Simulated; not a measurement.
Input and command of a calculation (plane waves; scalar-relativistic PAW potentials unless the input names others):

```yaml
crystal:
  lattice:
    - [4.1415837701, 0.0, 0.0]
    - [-2.0707918851, 3.5867167568, 0.0]
    - [0.0, 0.0, 5.6890157841]
  atoms:
    - { symbol: Pd, position: [0.0, 0.0, 0.0] }
    - { symbol: Sb, position: [0.3333333333, 0.6666666667, 0.25] }
    - { symbol: Pd, position: [0.0, 0.0, 0.5] }
    - { symbol: Sb, position: [0.6666666667, 0.3333333333, 0.75] }
basis:
  ecutwfc: 420
kpoints:
  mp_grid: { grid: [21, 21, 12] }
hamiltonian:
  xc: pbe
scf:
  max_iter: 100
output:
  forces: true
  eigenvalues: true
  stress: true
```

```bash
dft run input.yaml --threads 1 --pin off --max-ram 2560MiB --backend cpu --events-out ev --progress --plain --runs-dir out
```

Task: Will this input run?

Result: The program refuses it, because of no occupation method (scf.occupations: {"method": "gaussian", "width": 0.1} → not typed). With the sound run's settings it is accepted.

Abridged log:
```
Error: YAML parse error: `scf.occupations.method` is required: fixed only where the cell keeps a band gap throughout the run, explicit beside scf.occupations.values (under evaluate: without them), else a smearing such as fermi_dirac (scf.occupations.width is optional; its entry in the input reference gives the default)
```